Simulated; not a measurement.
**Zr4VSe under compression: one row to predict**

It was reached by relaxing an invented guess, and it needn't be the stable form of this composition.

Computed with an electronic-structure code, DFT PBE, scalar-relativistic, plane waves, PAW. The final run on the 12-atom cell used 420 eV, a Γ-centred 6×6×6 mesh, 0.10 eV smearing and no spin polarisation.

Space group P4/mcc (No. 124). a = 6.417 Å, b = 6.417 Å, c = 6.035 Å, α = 90.00°, β = 90.00°, γ = 90.00°
| atom | site | symmetry | x | y | z |
| --- | --- | --- | --- | --- | --- |
| Zr | 8m | m.. | 0.1618 | 0.6719 | 0.0000 |
| V | 2a | 422 | 0.0000 | 0.0000 | 0.7500 |
| Se | 2c | 422 | 0.5000 | 0.5000 | 0.7500 |

The cell was set to several volumes, with shape and atoms relaxed at each where symmetry leaves them free. Pressure is positive in compression, and energies count from the lowest row. No row has a gap on its mesh.

```
row  V (Å³/atom)  P (GPa)  ΔE (meV/atom)
  1       18.223    16.08          112.8
  2       18.845        ?              ?
  3       19.466     6.91           25.4
  4       20.087     3.20            6.0
  5       20.708    -0.02            0.0
  6       21.330    -2.79            5.6
  7       21.951    -5.19           21.2
  8       22.779    -7.83           55.2
```

Question: Find B = −V·ΔP/ΔV from rows 4 and 6 and from rows 1 and 3, and from the two its slope B′ and its value B0 at zero pressure.

Answer: Rows 4 and 6 give −(20.087 + 21.330)/2 × (-2.79 − (3.20))/(21.330 − 20.087) = 99.8 GPa at a mean pressure of 0.21 GPa. Rows 1 and 3 give −(18.223 + 19.466)/2 × (6.91 − (16.08))/(19.466 − 18.223) = 139.0 GPa at a mean pressure of 11.49 GPa. So B′ = (139.0 − 99.8)/(11.49 − (0.21)) = 3.48 and B0 = 99.8 − 3.48 × (0.21) = 99.1 GPa. A third-order Birch–Murnaghan fit to all the energies gives B0 = 99.3 GPa and B′ = 3.8.

Question: Estimate the pressure and energy of row 2.

Answer: From row 5, V0 = 20.708 × (1 + (-0.02)/99.1) = 20.704 Å³/atom. Murnaghan's form P = (B0/B′)·[(V0/V)^B′ − 1] gives (99.1/3.48) × [(20.704/18.845)^3.48 − 1] = 11.03 GPa; the computed pressure is 11.17 GPa, so the estimate is off by -0.14 GPa. The work of compression from row 3, with the mean of the two pressures, gives ΔE = 25.4 + (11.03 + 6.91)/2 × (19.466 − 18.845)/160.2 × 1000 = 60.2 meV/atom (1 eV/Å³ = 160.2 GPa); the computed value is 60.3 meV/atom.

No Hubbard U is applied to the 3d shell of V. Trial moments died out on the coarse mesh, so the last step has no spin; another magnetic start might hold. All volumes keep the k mesh of the relaxed cell. A later test with randomly moved atoms came back to the same energy, though modes that don't fit the test's cell weren't probed.

Wall time of the runs with 12 atoms in the input, where recorded: PBE cell relaxation (2 runs), 2.1 to 2.7 min each; PBE fixed-volume relaxation (7 runs), 2.5 to 2.9 min each. They ran on one thread of Intel Xeon 6975P-C (Granite Rapids). Launch command: `dft run input.yaml --threads 1 --pin off --max-ram 2560MiB --backend cpu --events-out ev --progress --plain --runs-dir out`. The times give a sense of scale, and aren't a controlled comparison. The hosts were shared, and the program was a development build.
